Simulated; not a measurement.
Input and output for fcc Cu (100), 6 layers: DFT, PBE, all-electron LAPW, scalar-relativistic. This run: Zn in place of Cu in the outer layer.

The slab is cut from a bulk crystal relaxed on PAW files (its atoms may have been relaxed since).

Command: `dft run input.yaml --threads 2 --pin off --max-ram 4096MiB --backend cpu --events-out ev --progress --plain --runs-dir out` It took 120 s on 2 threads of Intel(R) Xeon(R) Platinum 8488C (Sapphire Rapids) (shared host), peak memory 1.1 GiB.

```yaml
crystal:
  lattice:
    - [2.5665139635, 0.0, 0.0]
    - [0.0, 2.5665139635, 0.0]
    - [0.0, 0.0, 25.074]
  atoms:
    - { symbol: Zn, position: [0.25, 0.25, 0.3212146121] }
    - { symbol: Cu, position: [0.75, 0.75, 0.3912517684] }
    - { symbol: Cu, position: [0.25, 0.25, 0.4638103355] }
    - { symbol: Cu, position: [0.75, 0.75, 0.5361897229] }
    - { symbol: Cu, position: [0.25, 0.25, 0.6087482445] }
    - { symbol: Cu, position: [0.75, 0.75, 0.6787853166] }
kpoints:
  mp_grid: { grid: [14, 14, 1] }
scf:
  occupations: { method: fermi_dirac, width: 0.1 }
hamiltonian:
  xc: pbe
  pseudopotentials: { kind: all_electron, lapw: { basis_error: 0.001 } }
output:
  forces: true
  stress: true
  eigenvalues: true
efield:
  axis: 3
  amplitude: 0
  dipole_correction: true
```

Output:

```
LAPW: plane waves up to 8.919 Å⁻¹, error target 1.0e-3 eV per atom; small_component_spin mean_spin; Cu in spheres of 1.263 Å, 19 of its electrons in bands, Dirac shells []; Zn in spheres of 1.263 Å, 20 of its electrons in bands, Dirac shells [] (how accurate: hamiltonian.pseudopotentials.lapw.basis_error, Limitations)
Engine: dft
Pseudopotentials: kind: all_electron
Pseudopotential: Zn, LAPW, valence charge 20, lapw/all_electron/scalar/gaussian/Zn, Koelling and Harmon's equation, gaussian nucleus
Pseudopotential: Cu, LAPW, valence charge 19, lapw/all_electron/scalar/gaussian/Cu, Koelling and Harmon's equation, gaussian nucleus
Functional definition: PBE
  parameter kappa = 0.804
  parameter beta = 0.06672455060314922
  exchange = pbe_x(kappa = kappa, mu = beta*pi^2/3)
  correlation = pbe_c(beta = beta)
Crystal: 6 atoms, lattice volume = 165.162 Å³
Basis set: ecut = 303.05907414492714 eV, 2011 PW (Γ), exchange–correlation at level 2
Bands: 69, of which v1, the nominal top of the filled ones, is band 58 counted from 1 (57 counted from 0)
Symmetry: 8 space group operations
Space group: P4mm (ITA 99), of the structure as read, at distance tolerance 5.5e-5 Å
k-points: 36 of 196
Non-local potential: Zn, projectors of the file, none
Non-local potential: Cu, projectors of the file, none
Initial density: superposition of atomic densities (neutral atoms: chi_scale 0, normalization atom)
Initial wavefunctions: plane waves of lowest kinetic energy (no species holds an atomic orbital)
Functional: x = pbe(κ = 0.804, μ = 0.2195149727645171), c = pbe(β = 0.06672455060314922)
iter 1 solved again at ethr=1.37e-3 eV; its pass at ethr=1.00e-1 eV (dr2=1.58e0 eV) is discarded
SCF iter   1: F=—  HF=-274047.878989 eV  |F-HF|=—  |Δ(HF+E_count)|=         —  Δρ=3.06e-2  dr2=1.58e0  ethr=1.37e-3  p=0.000 e·Å  D=1.26e-6 V/Å  ΔV_dip=-0.00 eV  dr2_dipole=2.89e-1  V_vac-E_F(+/−)=4.30/4.30 eV  ⟨swp⟩=2.2  Hψ=16401  notcnv=0
efield: sawtooth ramp at fractional position 0.9500 (placed from the atoms, in the widest stretch of the axis that holds none; the zero of the levels goes with the place), width 0.1000; the density the first Hamiltonian is built on has a dipole p = 0.000 e·Å; the dipole correction subtracts the counter field D = 1.28e-6 V/Å, which shifts the + side's vacuum level by -0.00 eV against the − side's; the planar-averaged density in the ramp window peaks in size at 7.5e-7 e/Å³
preconditioner: auto → LDOS  [metal: Δε(μ)=0.028 eV  Ē_g=8.543 eV  σ=0.100 eV  W_gap=0.07  n_scr=48 (ndim 8)  ℏωp=23.7 eV  f_vac=0.530  D(μ)=2.70/eV (n_scr^D=12)  β→1.0]
SCF iter   2: F=—  HF=-274064.870355 eV  |F-HF|=—  |Δ(HF+E_count)|=    1.70e1  Δρ=2.51e-2  dr2=1.63e1  ethr=1.37e-3  p=-0.041 e·Å  D=-4.48e-2 V/Å  ΔV_dip=1.12 eV  dr2_dipole=3.64e0  V_vac-E_F(+/−)=3.75/2.63 eV  ⟨swp⟩=3.4  Hψ=9065  notcnv=0  defer=1  recentre
SCF iter   3: F=—  HF=-274043.692512 eV  |F-HF|=—  |Δ(HF+E_count)|=    2.12e1  Δρ=8.48e-3  dr2=2.72e-1  ethr=1.37e-3  p=-0.010 e·Å  D=-1.09e-2 V/Å  ΔV_dip=0.27 eV  dr2_dipole=1.29e-2  V_vac-E_F(+/−)=4.77/4.49 eV  ⟨swp⟩=3.2  Hψ=8977  notcnv=0
SCF iter   4: F=—  HF=-274043.606522 eV  |F-HF|=—  |Δ(HF+E_count)|=         —  Δρ=3.66e-3  dr2=5.12e-2  ethr=2.36e-4  p=-0.009 e·Å  D=-9.92e-3 V/Å  ΔV_dip=0.25 eV  dr2_dipole=2.09e-2  V_vac-E_F(+/−)=4.62/4.37 eV  ⟨swp⟩=2.1  Hψ=7284  notcnv=0
the basis was enlarged: its passes take 475.4 KiB over the memory plan, 2 of 2 planned eigensolver slots
SCF iter   5: F=—  HF=-274043.570498 eV  |F-HF|=—  |Δ(HF+E_count)|=   3.60e-2  Δρ=2.19e-3  dr2=1.04e-2  ethr=4.45e-5  p=-0.010 e·Å  D=-1.12e-2 V/Å  ΔV_dip=0.28 eV  dr2_dipole=9.76e-4  V_vac-E_F(+/−)=4.60/4.32 eV  ⟨swp⟩=2.2  Hψ=7072  notcnv=0
iter 6 solved again at ethr=6.87e-7 eV; its pass at ethr=9.08e-6 eV (dr2=7.90e-4 eV) is discarded
SCF iter   6: F=—  HF=-274043.569995 eV  |F-HF|=—  |Δ(HF+E_count)|=   5.03e-4  Δρ=6.42e-4  dr2=7.88e-4  ethr=6.87e-7  p=-0.011 e·Å  D=-1.18e-2 V/Å  ΔV_dip=0.30 eV  dr2_dipole=1.31e-4  V_vac-E_F(+/−)=4.57/4.27 eV  ⟨swp⟩=2.0  Hψ=12145  notcnv=0
SCF iter   7: F=—  HF=-274043.569708 eV  |F-HF|=—  |Δ(HF+E_count)|=   2.87e-4  Δρ=3.00e-4  dr2=1.69e-4  ethr=6.85e-7  p=-0.010 e·Å  D=-1.13e-2 V/Å  ΔV_dip=0.28 eV  dr2_dipole=5.90e-6  V_vac-E_F(+/−)=4.54/4.26 eV  ⟨swp⟩=2.9  Hψ=7108  notcnv=0
SCF iter   8: F=—  HF=-274043.569788 eV  |F-HF|=—  |Δ(HF+E_count)|=   7.98e-5  Δρ=1.04e-4  dr2=2.73e-5  ethr=1.47e-7  p=-0.010 e·Å  D=-1.13e-2 V/Å  ΔV_dip=0.28 eV  dr2_dipole=1.99e-8  V_vac-E_F(+/−)=4.54/4.25 eV  ⟨swp⟩=2.7  Hψ=7089  notcnv=0
SCF iter   9: F=—  HF=-274043.569796 eV  |F-HF|=—  |Δ(HF+E_count)|=   8.47e-6  Δρ=5.07e-5  dr2=6.58e-6  ethr=2.38e-8  p=-0.010 e·Å  D=-1.12e-2 V/Å  ΔV_dip=0.28 eV  dr2_dipole=1.20e-7  V_vac-E_F(+/−)=4.53/4.25 eV  ⟨swp⟩=2.8  Hψ=7088  notcnv=0
SCF iter  10: F=—  HF=-274043.569800 eV  |F-HF|=—  |Δ(HF+E_count)|=   3.16e-6  Δρ=1.89e-5  dr2=6.28e-7  ethr=5.73e-9  p=-0.010 e·Å  D=-1.12e-2 V/Å  ΔV_dip=0.28 eV  dr2_dipole=1.14e-8  V_vac-E_F(+/−)=4.53/4.25 eV  ⟨swp⟩=3.0  Hψ=7133  notcnv=0
SCF iter  11: F=—  HF=-274043.569800 eV  |F-HF|=—  |Δ(HF+E_count)|=   4.69e-7  Δρ=8.81e-6  dr2=1.23e-7  ethr=5.46e-10  p=-0.010 e·Å  D=-1.12e-2 V/Å  ΔV_dip=0.28 eV  dr2_dipole=3.63e-9  V_vac-E_F(+/−)=4.53/4.25 eV  ⟨swp⟩=3.0  Hψ=7260  notcnv=0
SCF iter  12: F=-274043.569800 eV  HF=-274043.569800 eV  |F-HF|=1.12e-8  |Δ(HF+E_count)|=   1.24e-7  Δρ=3.50e-6  dr2=3.06e-8  ethr=1.07e-10  p=-0.010 e·Å  D=-1.12e-2 V/Å  ΔV_dip=0.28 eV  dr2_dipole=3.32e-9  V_vac-E_F(+/−)=4.53/4.25 eV  ⟨swp⟩=3.0  Hψ=7186  notcnv=0
SCF 1 converged in 12 iterations: F = -274043.569800 eV  dr2 = 3.06e-8
SCF converged after 12 iterations
Free energy (F): -274043.569800 eV
Harris-Foulkes:  -274043.569800 eV  (|F-HF|=1.12e-8)
Internal energy: -274043.507275 eV  (E = F + TS)
E sigma→0 (E₀):  -274043.538537 eV
Entropy (-TS):   -0.062525 eV (-10.421 meV/atom)
Fermi energy:    4.845180 eV
Dipole field:    D = -0.011168 V/Å  (p = -0.010194 e·Å, saw-weighted, corrected)
Work function:   Φ+ = 4.5297 eV   Φ− = 4.2497 eV
Levels:          The Fermi level and band energies are counted from a zero that moves with the ramp; work functions are not
--- Per-component energies (eV) ---
  E_band       = -3651.339398
  E_kinetic    = 278814.556205
  E_xc         = -11152.633130
  E_efield     = 0.000058  (sawtooth field / dipole correction)
  E_electrostatic = -541705.430408  (all electrons and nuclei)
  E_smearing   = -0.062525  (= −TS)
  E_closure    = 0.000000  (closes the sum)
  E_atoms      = -274024.577189  (free atoms, spherical and without spin; not in F)
  Σ components = -274043.569800   (vs F -274043.569800, Δ=0.00e0)
  Basis errors (estimates in eV, not in F): energy 2.7e-4 per atom: plane waves 2.5e-4 (1.4e-4 summed), levels above the bands 4.7e-39, relativity 6.6e-9, radial functions 2.0e-5, core shells 1.2e-10; eigenvalues (radial functions only) 1.0e-6; not estimated: angular momenta, meshes, grids; target (lapw.basis_error) 1.0e-3; muffin-tin radii Cu 1.263 Å, Zn 1.263 Å
--- Forces (eV/Å), atoms counted from 1 ---
  atom   1  Zn    -0.00000000     0.00000000    -0.54462109
  atom   2  Cu    -0.00000000     0.00000000     0.51725732
  atom   3  Cu     0.00000000     0.00000000     0.02421658
  atom   4  Cu    -0.00000000     0.00000000    -0.00718709
  atom   5  Cu     0.00000000     0.00000000    -0.00380261
  atom   6  Cu     0.00000000     0.00000000     0.01425193
  max |Σ_I F_I| component: 1.15e-4 eV/Å
--- Stress (GPa, compression-positive) ---
        0.452518       0.000000      -0.000000
        0.000000       0.452518       0.000000
       -0.000000       0.000000       1.027154
  P = ⅓ Tr σ = 0.6441 GPa (6.441 kbar)
--- Band table (eV; the first three rows and the last of 36) ---
  k-point 0: bands = ["-121.6462", "-108.1307", "-107.7396", "-107.7379", "-107.6959", "-107.2913", "-75.7995", "-75.7864", "-75.7864", "-65.5142", "-65.4740", "-65.4740", "-65.1351", "-65.1160", "-65.0885", "-65.0885", "-65.0817", "-65.0817", "-65.0553", "-65.0365", "-65.0365", "-64.6614", "-64.6614", "-64.6462", "-4.8960", "-3.9564", "-3.3862", "-3.2718", "-2.3928", "-2.3380", "-2.3380", "-2.0894", "-0.8453", "0.0634", "0.0927", "0.4675", "0.6997", "1.1085", "1.5600", "1.8466", "1.8466", "1.8572", "2.0863", "2.0863", "2.1676", "2.4470", "2.4820", "2.5063", "2.5063", "2.6753", "2.7467", "2.9140", "2.9831", "3.0035", "3.0035", "3.1276", "3.3582", "3.3582", "3.3896", "4.4249", "5.8440", "8.7253", "9.2038", "10.0958", "11.0326", "12.6749", "13.2183", "15.4611", "15.8928"]
  k-point 1: bands = ["-121.6461", "-108.1304", "-107.7394", "-107.7377", "-107.6958", "-107.2910", "-75.7994", "-75.7880", "-75.7863", "-65.5140", "-65.4767", "-65.4738", "-65.1343", "-65.1163", "-65.0911", "-65.0881", "-65.0849", "-65.0815", "-65.0547", "-65.0389", "-65.0365", "-64.6640", "-64.6612", "-64.6460", "-4.7783", "-3.8417", "-3.3603", "-3.2136", "-2.3744", "-2.3352", "-2.3035", "-2.1101", "-0.7606", "0.1349", "0.1504", "0.4998", "0.7281", "1.1282", "1.5665", "1.7935", "1.8589", "1.9013", "2.0565", "2.0855", "2.0895", "2.4169", "2.4575", "2.5043", "2.5085", "2.6672", "2.7456", "2.7990", "2.8410", "3.0339", "3.1171", "3.1459", "3.3352", "3.3692", "3.3946", "4.6591", "6.1037", "8.8434", "9.3192", "10.2154", "11.1363", "12.7881", "13.3051", "15.5703", "15.9494"]
  k-point 2: bands = ["-121.6457", "-108.1298", "-107.7387", "-107.7370", "-107.6953", "-107.2904", "-75.7990", "-75.7924", "-75.7860", "-65.5132", "-65.4844", "-65.4732", "-65.1323", "-65.1176", "-65.0986", "-65.0930", "-65.0871", "-65.0808", "-65.0541", "-65.0453", "-65.0365", "-64.6714", "-64.6606", "-64.6454", "-4.4378", "-3.5252", "-3.2742", "-3.0524", "-2.4525", "-2.3275", "-2.1672", "-2.0417", "-0.5258", "0.3045", "0.3266", "0.5950", "0.8164", "1.1933", "1.5813", "1.7061", "1.8903", "1.9285", "1.9670", "2.0228", "2.0802", "2.2661", "2.3078", "2.4460", "2.5139", "2.7134", "2.7190", "2.7367", "2.7777", "2.9925", "3.0107", "3.1217", "3.2865", "3.3971", "3.7553", "5.2168", "6.7546", "9.1971", "9.6643", "10.5743", "11.4451", "13.1220", "13.4727", "13.6736", "14.7343"]
  k-point 35: bands = ["-121.6414", "-108.1219", "-107.7303", "-107.7289", "-107.6881", "-107.2825", "-75.8152", "-75.8152", "-75.7944", "-65.5232", "-65.5232", "-65.5033", "-65.1410", "-65.1410", "-65.1310", "-65.1310", "-65.1089", "-65.1037", "-65.0812", "-65.0812", "-65.0652", "-64.7099", "-64.7099", "-64.6387", "-3.4144", "-2.9358", "-2.9358", "-2.4319", "-1.7723", "0.0620", "0.1237", "0.4076", "0.4712", "0.5265", "0.5265", "0.8202", "0.8202", "1.0315", "1.4114", "1.4114", "2.2321", "2.2321", "2.3326", "2.8105", "2.9263", "2.9633", "3.0634", "3.0634", "3.1177", "3.2568", "3.3524", "3.3618", "3.4028", "3.7500", "6.1627", "6.1627", "7.5025", "7.5025", "9.3062", "9.3062", "10.0677", "10.9615", "11.3911", "11.3911", "12.0081", "12.0371", "12.5360", "12.5953", "13.3133"]
```

Next run (Zn in place of Cu in the middle layer), as changes to the input before:

```diff
   atoms:
-    - { symbol: Zn, position: [0.25, 0.25, 0.3212146121] }
+    - { symbol: Cu, position: [0.25, 0.25, 0.3212146121] }
-    - { symbol: Cu, position: [0.25, 0.25, 0.4638103355] }
+    - { symbol: Zn, position: [0.25, 0.25, 0.4638103355] }
```

Results part of the output:

```
SCF 1 converged in 12 iterations: F = -274043.406974 eV  dr2 = 1.52e-8
SCF converged after 12 iterations
Free energy (F): -274043.406974 eV
Harris-Foulkes:  -274043.406974 eV  (|F-HF|=2.74e-9)
Internal energy: -274043.347924 eV  (E = F + TS)
E sigma→0 (E₀):  -274043.377449 eV
Entropy (-TS):   -0.059050 eV (-9.842 meV/atom)
Fermi energy:    4.807709 eV
Dipole field:    D = -0.003143 V/Å  (p = -0.002869 e·Å, saw-weighted, corrected)
Work function:   Φ+ = 4.4864 eV   Φ− = 4.4076 eV
Levels:          The Fermi level and band energies are counted from a zero that moves with the ramp; work functions are not
--- Per-component energies (eV) ---
[... lines left out ...]
  atom   6  Cu     0.00000000     0.00000000    -0.00208413
  max |Σ_I F_I| component: 9.77e-5 eV/Å
--- Stress (GPa, compression-positive) ---
        0.929849       0.000000      -0.000000
        0.000000       0.929849       0.000000
       -0.000000       0.000000       1.469199
  P = ⅓ Tr σ = 1.1096 GPa (11.096 kbar)
--- Band table (eV; the first three rows and the last of 36) ---
  k-point 0: bands = ["-121.7242", "-108.1442", "-108.0446", "-107.7882", "-107.3677", "-107.3216", "-75.8736", "-75.8736", "-75.8528", "-65.5364", "-65.4810", "-65.4810", "-65.4385", "-65.3815", "-65.3815", "-65.1641", "-65.1337", "-65.1337", "-64.7342", "-64.7342", "-64.7323", "-64.6906", "-64.6906", "-64.6787", "-5.4821", "-3.7505", "-3.5079", "-3.3920", "-2.4473", "-2.4473", "-2.4079", "-2.1934", "-0.8628", "-0.0826", "0.4655", "0.5279", "0.5657", "1.1017", "1.6277", "1.7751", "1.8927", "1.8927", "1.9695", "1.9695", "2.0092", "2.4792", "2.4898", "2.5150", "2.5150", "2.5635", "2.6212", "2.8751", "2.9520", "3.0937", "3.0937", "3.2594", "3.2594", "3.2879", "3.3557", "4.7942", "5.7367", "9.0352", "9.1812", "10.2439", "11.1151", "12.8550", "12.9588", "15.3848", "16.0625"]
  k-point 1: bands = ["-121.7241", "-108.1440", "-108.0444", "-107.7880", "-107.3675", "-107.3214", "-75.8751", "-75.8734", "-75.8526", "-65.5362", "-65.4837", "-65.4808", "-65.4382", "-65.3842", "-65.3812", "-65.1638", "-65.1363", "-65.1335", "-64.7369", "-64.7340", "-64.7320", "-64.6933", "-64.6905", "-64.6785", "-5.3617", "-3.6481", "-3.4820", "-3.3418", "-2.5306", "-2.4439", "-2.2560", "-2.2155", "-0.7705", "-0.0082", "0.4989", "0.5598", "0.5964", "1.1241", "1.6383", "1.7612", "1.8462", "1.9036", "1.9036", "1.9727", "2.1156", "2.3051", "2.4386", "2.4552", "2.5636", "2.5991", "2.6398", "2.8399", "2.9741", "3.1038", "3.1175", "3.2268", "3.2622", "3.2651", "3.3391", "5.0120", "5.9858", "9.1535", "9.2934", "10.3621", "11.2142", "12.9608", "13.0607", "15.4434", "15.5111"]
  k-point 2: bands = ["-121.7238", "-108.1433", "-108.0438", "-107.7874", "-107.3669", "-107.3208", "-75.8795", "-75.8731", "-75.8523", "-65.5355", "-65.4913", "-65.4802", "-65.4374", "-65.3919", "-65.3806", "-65.1632", "-65.1438", "-65.1329", "-64.7443", "-64.7335", "-64.7314", "-64.7007", "-64.6899", "-64.6779", "-5.0085", "-3.4355", "-3.3554", "-3.2041", "-2.5826", "-2.4341", "-2.2766", "-1.9470", "-0.5175", "0.1899", "0.5706", "0.6541", "0.7048", "1.1939", "1.5643", "1.7218", "1.8566", "1.9317", "1.9398", "1.9797", "1.9891", "2.3047", "2.3202", "2.3560", "2.5966", "2.5984", "2.6437", "2.7693", "2.8024", "2.9469", "3.1192", "3.2024", "3.2413", "3.3210", "3.6777", "5.5407", "6.6229", "9.5078", "9.6287", "10.7163", "11.5101", "13.0068", "13.2794", "13.3733", "14.9700"]
  k-point 35: bands = ["-121.7195", "-108.1354", "-108.0358", "-107.7795", "-107.3590", "-107.3129", "-75.9024", "-75.9024", "-75.8476", "-65.5301", "-65.5301", "-65.5260", "-65.4307", "-65.4307", "-65.4269", "-65.1824", "-65.1824", "-65.1551", "-64.7830", "-64.7830", "-64.7392", "-64.7392", "-64.7240", "-64.6711", "-3.6405", "-3.1217", "-3.1217", "-2.5843", "-1.8619", "0.0871", "0.2207", "0.2777", "0.5400", "0.5400", "0.7770", "0.7805", "0.7805", "0.9872", "1.4652", "1.4652", "2.3885", "2.3976", "2.3976", "2.5110", "2.8190", "2.8190", "2.9607", "2.9639", "3.0635", "3.0730", "3.1812", "3.3046", "3.6784", "3.7213", "5.8599", "5.8599", "7.6788", "7.6788", "9.2786", "9.2786", "9.7874", "10.2401", "11.3941", "11.3941", "11.8894", "12.1209", "12.6850", "12.7774", "13.5220"]
```
